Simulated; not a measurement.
A trial structure of BeH2 was built thus: random cell by space group and Wyckoff sites (R-3m, No. 166). Its size is a rough estimate.

```cif
data_structure
_symmetry_space_group_name_H-M 'R-3m:H'
_symmetry_Int_Tables_number 166
_cell_length_a 3.3481
_cell_length_b 3.3481
_cell_length_c 9.1476
_cell_angle_alpha 90.000
_cell_angle_beta 90.000
_cell_angle_gamma 120.000
_cell_volume 88.80
loop_
_atom_site_label
_atom_site_type_symbol
_atom_site_symmetry_multiplicity
_atom_site_Wyckoff_symbol
_atom_site_fract_x
_atom_site_fract_y
_atom_site_fract_z
_atom_site_occupancy
Be1 Be 3 a 0.00000 0.00000 0.00000 1
H1 H 6 c 0.66667 0.33333 0.18425 1
```

The calculation used DFT PBE, scalar-relativistic, plane waves, PAW. Cutoff 420 eV, Gaussian smearing, Γ-centred meshes. Cell and atoms relax first on a coarse mesh and then on a converged one. In between, the cell is made exact in the group found at 0.06 Å. The steps can't lower the symmetry of their start. No spin polarisation.

A guess keeps its type if space group and coordination stay and the shape of the cell changes little (axis ratios within about 15 %, angles within 6°); the volume may change.

Problem. Does it keep its structure type, or change into something else?

Solution. It doesn't keep its type. The symmetry stays R-3m (No. 166). The volume per atom shrinks by 36.6 %, from 9.9 to 6.3 Å³. The shortest distance goes from 1.36 Å (Be–H) to 1.40 Å (Be–H). The ratio c/a of the conventional cell changes by a factor of 0.53. Counting neighbours within 15 % of an atom's shortest distance, the start has Be 2, H 1 and the end Be 2, H 1. In detail, at the end Be is surrounded by 2 H at 1.40 Å; around H lies 1 Be at 1.40 Å.

```
Be H
1.0
     1.77830    1.02670    1.71326
    -1.77830    1.02670    1.71326
     0.00000   -2.05340    1.71326
Be H
1 2
Direct
  0.00000 0.00000 0.00000
  0.72754 0.72754 0.72754
  0.27246 0.27246 0.27246
```

The zero of energy is the elements' standard structures at the same level (H₂ as a molecule); no fitted shifts are applied.

Problem. At what energy does it end?

Solution. +0.367 eV/atom. A positive value: parting into the elements would lower its energy.

The last run used a 12×12×12 mesh for its 3-atom cell and Gaussian smearing of 0.01 eV. Weakly bound directions are ill-defined at this level, which has no dispersion term. With hydrogen, zero-point motion can shift formation energies by some tens of meV/atom. A later test with randomly moved atoms led to a structure 387 meV/atom lower, so this end is a saddle point or a shallow minimum.

Wall times with 3 atoms in the input, where recorded: PBE single point, 1.6 s; PBE cell relaxation (2 runs), 25 to 40 s each. They ran on one thread of Intel Xeon at 2.5 GHz (Skylake/Cascade Lake). Launch command: `dft run input.yaml --threads 1 --pin off --max-ram 2560MiB --backend cpu --events-out ev --progress --plain --runs-dir out`. The times give a sense of scale, and aren't a controlled comparison. The hosts were shared with other jobs. The program was a development build.
